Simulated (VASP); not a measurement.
The system is PtSe.

```xyz
2
Lattice="0.0000 3.0374 3.0374 3.0374 0.0000 3.0374 3.0374 3.0374 0.0000" Properties=species:S:1:pos:R:3 pbc="T T T"
Pt    0.0000    0.0000    0.0000
Se    1.5187    1.5187    1.5187
```

The cell comes from a database or a generator and needn't be the stable form of this composition.

```yaml
Program: VASP 6.6.1
Task: single point
Functional: PBE
Potentials_or_basis: VASP PAW PBE potentials, release 64 (Pt, Se)
Cutoff: 520 eV
k_mesh: 8 × 8 × 8
Occupations: fermi-dirac, width 0.05 eV
Spin: no spin polarisation
```

On this cell: pressure -11.1 GPa; largest force zero by symmetry; band gap on the k mesh none (metal or under the smearing width).

The same run follows on a disturbed copy (atoms moved at random, drawn with an rms of 0.05 Å):

```
CELL_PARAMETERS angstrom
0.00000 3.03745 3.03745
3.03745 0.00000 3.03745
3.03745 3.03745 0.00000
ATOMIC_POSITIONS crystal
Pt 0.00245 0.99969 0.00145
Se 0.24274 0.24209 0.26587
```

What changes?

The energy (extrapolated to zero smearing) moves by +1.5 meV/atom; pressure -11.1 GPa; largest force 0.107 eV/Å; band gap on the k mesh none (metal or under the smearing width).

Forces on the atoms (eV/Å):
```
Pt   0.041  0.031 -0.094
Se  -0.041 -0.031  0.094
```

Stress tensor (GPa, compression positive):
```
-11.07  -0.12   0.01
 -0.12 -11.07   0.03
  0.01   0.03 -11.06
```

Time and hardware: of two timed runs behind this (PBE single point; inputs of 2 atoms), the shorter needed 14 s of wall time and the longer 1.9 min, on one MPI rank of AMD EPYC 9R45 (Zen 5). Launch command: `mpirun -np 1 vasp_std > vasp.out`. The hosts were shared with other jobs, which can slow a run.
